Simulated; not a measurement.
# Relaxing TaBiO4

The calculation used DFT PBE, scalar-relativistic, plane waves, PAW. Cutoff 420 eV, Γ-centred k mesh, Gaussian smearing, no spin polarisation in the final step.

TaBiO4 was placed on the sites of a reported RbAlF4 cell (P4/mmm, No. 123), with Ta in place of Rb, Bi in place of Al, O in place of F, at a guessed volume.

```xyz
6
Lattice="3.5942 0.0000 0.0000 0.0000 3.5942 0.0000 0.0000 0.0000 6.1951" Properties=species:S:1:pos:R:3 pbc="T T T"
Ta    1.7971    1.7971    3.0975
Bi    0.0000    0.0000    0.0000
O     1.7971    0.0000    0.0000
O     0.0000    1.7971    0.0000
O     0.0000    0.0000    1.7160
O     0.0000    0.0000    4.4790
```

Cell and atoms relax at zero pressure; the relaxation can't lower the symmetry of the start. After a coarse first stage the cell is made exact in the group found at 0.06 Å.

Formation energies are uncorrected and refer to the elements' standard structures at the same level (O₂ as a molecule).

Problem. Which crystal results?

Solution. It keeps P4/mmm (No. 123). Conventional cell: a = 3.814 Å, c = 6.747 Å. Around Ta lie 8 O at 2.94 Å; around Bi lie 4 O at 1.91 Å and 2 O at 2.21 Å; around O on Wyckoff site f (2 atoms of the primitive cell) lie 2 Bi at 1.91 Å; O on Wyckoff site g (2 atoms of the primitive cell) has 1 Bi at 2.21 Å and 1 O at 2.32 Å.

```cif
data_structure
_symmetry_space_group_name_H-M 'P4/mmm'
_symmetry_Int_Tables_number 123
_cell_length_a 3.8141
_cell_length_b 3.8141
_cell_length_c 6.7471
_cell_angle_alpha 90.000
_cell_angle_beta 90.000
_cell_angle_gamma 90.000
_cell_volume 98.15
loop_
_atom_site_label
_atom_site_type_symbol
_atom_site_symmetry_multiplicity
_atom_site_Wyckoff_symbol
_atom_site_fract_x
_atom_site_fract_y
_atom_site_fract_z
_atom_site_occupancy
Ta1 Ta 1 d 0.50000 0.50000 0.50000 1
Bi1 Bi 1 a 0.00000 0.00000 0.00000 1
O1 O 2 f 0.50000 0.00000 0.00000 1
O2 O 2 g 0.00000 0.00000 0.32816 1
```

Problem. What are its volume, energy, density and gap?

Solution. The volume per atom is 16.36 Å³, the density is 7.68 g/cm³ and the energy over the elements is 0.53 eV/atom. The gap on the 10×10×6 mesh is 0 eV (a metal).

The final run used a 10×10×6 mesh on its 6-atom cell and 0.10 eV smearing. For metals, differences of a few meV/atom aren't resolved. Spin–orbit coupling is left out. Symmetry constrained the relaxation, so the result can be a saddle point.

Cost: 3 runs of about 2.7 core-minutes in all, on Arm Neoverse V1 (shared hosts).